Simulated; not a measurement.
The calculation used DFT PBE, scalar-relativistic, plane waves, PAW. Cutoff 420 eV, Γ-centred meshes of about 0.25 Å⁻¹ or finer for metals and 0.3 Å⁻¹ for insulators (2π included), Gaussian smearing. No spin polarisation.

All energies are static (0 K, no zero-point motion).

Compare these two cells of BaHgI₄, each relaxed at this level.

A.

Space group P-3m1 (No. 164). a = 4.718 Å, b = 4.718 Å, c = 15.551 Å, α = 90.00°, β = 90.00°, γ = 120.00°
```
atom  site  symmetry       x       y       z
  Ba    1b      -3m. 0.0000  0.0000  0.5000
  Hg    1a      -3m. 0.0000  0.0000  0.0000
   I    2d       3m. 0.6667  0.3333  0.8977
   I    2d       3m. 0.6667  0.3333  0.3681
```

B.

Space group P2/m (No. 10). a = 7.787 Å, b = 4.724 Å, c = 8.281 Å, α = 90.00°, β = 90.88°, γ = 90.00°
```csv
atom,site,symmetry,x,y,z
Ba,1f,2/m,0.0000,0.5000,0.5000
Hg,1a,2/m,0.0000,0.0000,0.0000
I,2m,m,0.2389,0.0000,0.3011
I,2n,m,0.7771,0.5000,0.1349
```

Task: Which would you expect to be lower, and how large is the difference?

Result: B is lower, by 12 meV/atom. A has space group P-3m1 (No. 164), 50.0 Å³/atom and a gap of 1.35 eV on its mesh; B has space group P2/m (No. 10), 50.8 Å³/atom and a gap of 1.29 eV. Counting I atoms around Ba and Hg (those within 1.25 times the shortest such distance or 1.15 times the sum of covalent radii), A and B both have Ba 6, Hg 6. Both come from trial cells of a structure search, whose lowest cell (P1, 55.5 Å³/atom) lies 49 meV/atom below the lower of the two.

No dispersion correction is applied, so the spacing and binding between layers, chains or molecules are poorly described (P-3m1, P2/m), and this can change margins and order among such cells. These runs have no spin–orbit coupling, which can matter for Hg and I. Kohn–Sham gaps at this level usually fall short of measured ones. The missing spin–orbit coupling can work the other way here. With atoms moved at random, B (by 49 meV/atom) fell into a lower structure. A had no clear such test and can be a saddle point. Some structure types and database cells were kept out of the candidates from the start, so a known form may be missing.

Wall times, where recorded: PBE cell relaxation (3 runs, 6 atoms), 64 s to 7.4 min each on 1 to 4 threads; PBE phonon run, 19 min on 3 threads. They ran on Arm Neoverse V1. Launch command of the longest: `dft run input.yaml --threads 3 --pin off --max-ram 7680MiB --backend cpu --events-out ev --progress --plain --runs-dir out`. This isn't a like-for-like benchmark. The hosts were shared, so the times are rough. The program was a development build.
